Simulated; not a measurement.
## Ta, hcp: geometry optimisation

Level of theory: DFT, RPBE, plane waves (420 eV) with PAW, scalar-relativistic. The PAW files were generated under PBE, with cores re-solved for the functional.

k-point mesh 12×12×7, Fermi-Dirac smearing 0.1 eV, no spin polarisation. Cell and atoms relax.

Starting structure:

```yaml
crystal:
  lattice:
    - [2.94513, 0.00000, 0.00000]
    - [-1.47256, 2.55056, 0.00000]
    - [0.00000, 0.00000, 4.80940]
  atoms:
    - { symbol: Ta, position: [0.33333, 0.66667, 0.25000] }
    - { symbol: Ta, position: [0.66667, 0.33333, 0.75000] }
```

Q: What cell does the relaxation end in?

A: P6_3/mmc with a = 2.917 Å, c = 5.175 Å (c/a = 1.774); 19.07 Å³ per atom against 18.06 at the start (5.6 %).

Q: How much energy does the relaxation gain?

A: 75.7 meV per atom.

Time and hardware: the RPBE relaxation behind this (2 atoms in its input) took 11 s of wall time on 2 threads of Arm Neoverse V1. The host was shared with other jobs. The program was a development build.
